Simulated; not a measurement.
Put Sn2Ge3 in P-3m1 (No. 164): Sn on 2d; Ge on 1a and 2d. The guess for Sn2Ge3 was proposed by analogy with related compounds.

All numbers below come from DFT PBE, scalar-relativistic, plane waves, PAW. Cutoff 420 eV, Γ-centred mesh, Gaussian smearing, no spin polarisation.

The zero of energy is the elements' standard structures at the same level; no fitted shifts are applied. The references include grey tin.

Question: Which cell and coordinates does it relax to?

Answer:

Space group P-3m1 (No. 164). a = 3.834 Å, b = 3.834 Å, c = 9.259 Å, α = 90.00°, β = 90.00°, γ = 120.00°
```csv
atom,site,symmetry,x,y,z
Sn,2d,3m.,0.3333,0.6667,0.3745
Ge,1a,-3m.,0.0000,0.0000,0.0000
Ge,2d,3m.,0.6667,0.3333,0.1653
```

Around Sn lie 3 Ge at 2.94 Å and 3 Sn at 3.21 Å; Ge on a site of symmetry -3m has 6 Ge at 2.69 Å; around Ge on a site of symmetry 3m lie 3 Ge at 2.69 Å and 3 Sn at 2.94 Å. Another local minimum with the same sites may exist.

Question: And its energy and gap?

Answer: The formation energy is +0.19 eV/atom. The gap on the 12×12×6 mesh of the 5-atom cell is 0 eV (a metal). A positive value: parting into the elements would lower its energy.

The last run used Gaussian smearing of 0.10 eV. A structure relaxed within its symmetry needn't be a true minimum. Another cell of the same search, in R-3m, lies 34 meV/atom lower, so this cell isn't the stable form at this level.

Time and hardware: 4 of the runs behind this (PBE cell relaxation; inputs of 5 atoms) needed 23 s to 7.2 min of wall time each, on one thread of Intel Xeon 6975P-C (Granite Rapids). Launch command: `dft run input.yaml --threads 1 --pin off --max-ram 2560MiB --backend cpu --events-out ev --progress --plain --runs-dir out`. The hosts were shared with other jobs. The program was a development build.
